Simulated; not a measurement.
AlIn₃N₄ as one 8-atom ordering (P-4m2) on the zincblende lattice at its r2SCAN geometry, run at 3 levels of theory. The calculation is spin-unpolarised, and the structure need not be a phase that has been made.

The r2SCAN input:
```yaml
crystal:
  lattice:
    - [3.4101185316, 0.0, 0.0]
    - [0.0, 3.4101185316, 0.0]
    - [0.0, 0.0, 9.7245633928]
  atoms:
    - { symbol: Al, position: [0.0, 0.0, 0.0] }
    - { symbol: "N", position: [0.0, 0.5, 0.0957454057] }
    - { symbol: In, position: [0.5, 0.5, 0.2315463315] }
    - { symbol: "N", position: [0.5, 0.0, 0.3658246165] }
    - { symbol: In, position: [0.0, 0.0, 0.5] }
    - { symbol: "N", position: [0.0, 0.5, 0.6341753835] }
    - { symbol: In, position: [0.5, 0.5, 0.7684536685] }
    - { symbol: "N", position: [0.5, 0.0, 0.9042545943] }
kpoints:
  mp_grid: { grid: [8, 8, 4] }
  band_path:
    path:
      - [0.0, 0.0, 0.0]
      - [0.0, 0.5, 0.0]
      - [0.5, 0.5, 0.0]
      - [0.0, 0.0, 0.5]
      - [0.0, 0.5, 0.5]
      - [0.5, 0.5, 0.5]
    npoints: 1
hamiltonian:
  xc: r2scan
scf:
  occupations: { method: fixed }
  n_extra_bands: 6
output:
  forces: true
  stress: true
  eigenvalues: true
```

Main results, then, where recorded, the levels near the gap in eV from the Fermi energy (columns number the bands from 0), one row a point of the path (Γ, X, M, Z, R, A):
```
Crystal: 8 atoms, lattice volume = 113.086 Å³
Symmetry: 8 space group operations
Space group: P-4m2 (ITA 115)
```
```
Basis set: ecut = 500 eV, 2875 PW (Γ)
Bands: 37, of which v1, the nominal top of the filled ones, is band 31 counted from 1 (30 counted from 0)
k-points: 45 of 256 (time reversal used)
Free energy (F): -18918.437995 eV
Fermi energy:    9.083987 eV
--- Forces (eV/Å), atoms counted from 1 ---
  atom   1  Al      0.00000      0.00000      0.00000
  atom   2  N       0.00000      0.00000      0.00067
  atom   3  In      0.00000      0.00000    -0.00404
  atom   4  N       0.00000      0.00000      0.00185
  atom   5  In      0.00000      0.00000      0.00000
  atom   6  N       0.00000      0.00000    -0.00185
  atom   7  In      0.00000      0.00000      0.00404
  atom   8  N       0.00000      0.00000    -0.00067
--- Stress (GPa, compression-positive) ---
        0.003052       0.000000       0.000000
        0.000000       0.003052       0.000000
        0.000000       0.000000       0.028068
  P = ⅓ Tr σ = 0.0114 GPa (0.114 kbar)
```
```tsv
band_26	band_27	band_28	band_29	band_30	band_31	band_32	band_33
-1.046	-1.046	-0.483	0.000	0.000	0.556	3.181	3.893
-1.115	-0.798	-0.782	-0.634	-0.616	3.894	3.940	5.348
-3.060	-2.571	-2.316	-2.316	-2.089	3.268	3.268	5.930
-1.276	-0.588	-0.588	-0.215	-0.215	1.632	2.351	3.971
-1.715	-1.515	-0.795	-0.634	-0.620	4.184	4.336	4.934
-2.887	-2.736	-2.652	-2.652	-2.271	4.267	4.267	4.481
```

The r2SCAN gap is direct at Γ: 0.56 eV.

**Question.** In the first input these blocks are replaced (the band path and keys that only write files left aside):
```yaml
kpoints:
  mp_grid: { grid: [4, 4, 2] }
hamiltonian:
  xc: hse06
```
What comes out?

**Answer.**
```
Basis set: ecut = 420 eV, 2205 PW (Γ)
Bands: 37, of which v1, the nominal top of the filled ones, is band 31 counted from 1 (30 counted from 0)
k-points: 12 of 32
Exchange kernel: α = 0.2500, screened, ω = 0.2079 Å⁻¹, Wigner–Seitz truncation, v(0) = 1022.7811 eV·Å³, q-mesh 4×4×2
hybrid outer 1: dexx = +2.843e-2 eV, tail = 4.08e-5 eV
hybrid outer 2: dexx = +5.668e-7 eV, tail = 1.24e-8 eV, Δε = 4.02e-3 eV, ΔF = 4.59e-3 eV/Å
Free energy (F): -18880.357348 eV
Fermi energy:    8.569031 eV
--- Forces (eV/Å), atoms counted from 1 ---
  atom   1  Al      0.00000      0.00000      0.00000
  atom   2  N       0.00000      0.00000      0.14489
  atom   3  In      0.00000      0.00000    -0.02862
  atom   4  N       0.00000      0.00000    -0.00176
  atom   5  In      0.00000      0.00000      0.00000
  atom   6  N       0.00000      0.00000      0.00176
  atom   7  In      0.00000      0.00000      0.02862
  atom   8  N       0.00000      0.00000    -0.14489
--- Stress (GPa, compression-positive) ---
       -0.983462       0.000000       0.000000
        0.000000      -0.983462       0.000000
        0.000000       0.000000      -1.784234
  P = ⅓ Tr σ = -1.2504 GPa (-12.504 kbar)
```
```tsv
band_26	band_27	band_28	band_29	band_30	band_31	band_32	band_33
-1.117	-1.117	-0.467	0.000	0.000	1.226	3.864	4.611
-1.170	-0.848	-0.818	-0.676	-0.658	4.683	4.685	6.267
-3.271	-2.727	-2.443	-2.443	-2.210	3.861	3.861	6.646
-1.266	-0.627	-0.627	-0.230	-0.230	2.298	3.043	4.605
-1.802	-1.591	-0.844	-0.676	-0.662	4.962	5.141	5.810
-3.035	-2.907	-2.798	-2.798	-2.409	4.923	4.923	5.108
```
With HSE06 the gap is 1.23 eV and direct, at Γ. The mean pressure at these positions is -1.3 GPa, compression counted positive. The stress of a hybrid is loosely converged here.

**Question.** In the first input these blocks are replaced (the band path and keys that only write files left aside):
```yaml
kpoints:
  mp_grid: { grid: [4, 4, 2] }
hamiltonian:
  xc: pbe0
```
What comes out?

**Answer.**
```
Basis set: ecut = 420 eV, 2205 PW (Γ)
Bands: 37, of which v1, the nominal top of the filled ones, is band 31 counted from 1 (30 counted from 0)
k-points: 12 of 32
hybrid outer 1: dexx = +4.001e-2 eV, tail = 6.98e-5 eV
hybrid outer 2: dexx = +1.079e-6 eV, tail = 1.40e-8 eV, Δε = 4.57e-3 eV, ΔF = 8.15e-3 eV/Å
Free energy (F): -18878.694178 eV
Fermi energy:    8.197955 eV
--- Forces (eV/Å), atoms counted from 1 ---
  atom   1  Al      0.00000      0.00000      0.00000
  atom   2  N       0.00000      0.00000      0.15214
  atom   3  In      0.00000      0.00000    -0.02834
  atom   4  N       0.00000      0.00000    -0.00121
  atom   5  In      0.00000      0.00000      0.00000
  atom   6  N       0.00000      0.00000      0.00121
  atom   7  In      0.00000      0.00000      0.02834
  atom   8  N       0.00000      0.00000    -0.15214
--- Stress (GPa, compression-positive) ---
       -1.118997       0.000000       0.000000
        0.000000      -1.118997       0.000000
        0.000000       0.000000      -1.922736
  P = ⅓ Tr σ = -1.3869 GPa (-13.869 kbar)
```
```tsv
band_26	band_27	band_28	band_29	band_30	band_31	band_32	band_33
-1.135	-1.135	-0.456	0.000	0.000	1.896	4.582	5.341
-1.181	-0.864	-0.826	-0.690	-0.671	5.406	5.410	7.023
-3.309	-2.752	-2.462	-2.462	-2.229	4.569	4.569	7.386
-1.266	-0.637	-0.637	-0.236	-0.236	2.991	3.749	5.322
-1.821	-1.611	-0.860	-0.690	-0.676	5.692	5.873	6.552
-3.065	-2.937	-2.826	-2.826	-2.432	5.643	5.643	5.834
```
The PBE0 gap is direct at Γ: 1.90 eV. The mean pressure at these positions is -1.4 GPa, compression counted positive. The stress of a hybrid is loosely converged here.

The hybrids run on coarser meshes, which limits their stresses and small splittings of levels.

Totals of different functionals can't be compared.

The runs are scalar-relativistic, without spin-orbit coupling.

Wall times with 8 atoms in the input: PBE band structure, 4.5 s; r2SCAN single point, 6.3 s; r2SCAN relaxation, 12 s; PBE relaxation, 19 s; HSE06 single point, 33 s; PBE0 single point, 35 s. They ran on 4 threads of Intel Xeon 6975P-C (Granite Rapids). Launch command: `dft run input.yaml --threads 4 --pin off --max-ram 6451MiB --backend cpu --events-out ev --progress --plain --runs-dir out`. Each time covers all that its run computed. The hosts were shared, so the times are rough. The program was a development build.
